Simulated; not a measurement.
Theory: DFT PBE, scalar-relativistic, plane waves, PAW. All cells share a 420 eV cutoff and Γ-centred k meshes spaced at most about 0.3 Å⁻¹ (about 0.25 or finer for metals, 2π included). No spin polarisation.

All energies are static (0 K, no zero-point motion).

Compare these two cells of MgSn₂N₂, each relaxed at this level.

A.

```cif
data_structure
_symmetry_space_group_name_H-M 'R-3m:H'
_symmetry_Int_Tables_number 166
_cell_length_a 3.2550
_cell_length_b 3.2550
_cell_length_c 29.0885
_cell_angle_alpha 90.000
_cell_angle_beta 90.000
_cell_angle_gamma 120.000
_cell_volume 266.90
loop_
_atom_site_label
_atom_site_type_symbol
_atom_site_symmetry_multiplicity
_atom_site_Wyckoff_symbol
_atom_site_fract_x
_atom_site_fract_y
_atom_site_fract_z
_atom_site_occupancy
Mg1 Mg 3 a 0.00000 0.00000 0.00000 1
Sn1 Sn 6 c 0.66667 0.33333 0.09018 1
N1 N 6 c 0.33333 0.66667 0.04542 1
```

B.

```cif
data_structure
_symmetry_space_group_name_H-M 'Ibam'
_symmetry_Int_Tables_number 72
_cell_length_a 6.1645
_cell_length_b 9.6817
_cell_length_c 5.9936
_cell_angle_alpha 90.000
_cell_angle_beta 90.000
_cell_angle_gamma 90.000
_cell_volume 357.72
loop_
_atom_site_label
_atom_site_type_symbol
_atom_site_symmetry_multiplicity
_atom_site_Wyckoff_symbol
_atom_site_fract_x
_atom_site_fract_y
_atom_site_fract_z
_atom_site_occupancy
Mg1 Mg 4 a 0.00000 0.00000 0.75000 1
Sn1 Sn 8 j 0.54863 0.83900 0.50000 1
N1 N 8 j 0.11185 0.85891 0.00000 1
```

Question: Which is lower in energy, and by how much?

Answer: A is lower, by 103 meV/atom. A has space group R-3m (No. 166), 17.8 Å³/atom and a gap of 0.87 eV on its mesh; B has space group Ibam (No. 72), 17.9 Å³/atom and no gap. Counting N atoms around Mg and Sn (those within 1.25 times the shortest such distance or 1.15 times the sum of covalent radii), A has Mg 6, Sn 3 and B has Mg 4, Sn 2. In A, Mg is surrounded by 6 N at 2.30 Å; around Sn lie 3 N at 2.29 Å; around N lie 3 Sn at 2.29 Å and 3 Mg at 2.30 Å. In B, Mg has 4 N at 2.14 Å; around Sn lie 2 N at 2.10–2.16 Å; around N lie 2 Sn at 2.10–2.16 Å and 2 Mg at 2.14 Å. Both come from invented guesses. The lowest form computed isn't among them: it has space group P-3m1 (No. 164), 16.8 Å³/atom and lies 4 meV/atom below the best shown.

No dispersion correction is applied, so the spacing and binding between layers, chains or molecules are poorly described (R-3m), and this can change margins and order among such cells. Kohn–Sham gaps at this level usually fall short of measured ones. The zero gap of Ibam may come from the functional, which often closes small gaps. Cells relaxed within their symmetry can be saddle points. Some candidate types were left out of the draw beforehand, so a known form may be missing.
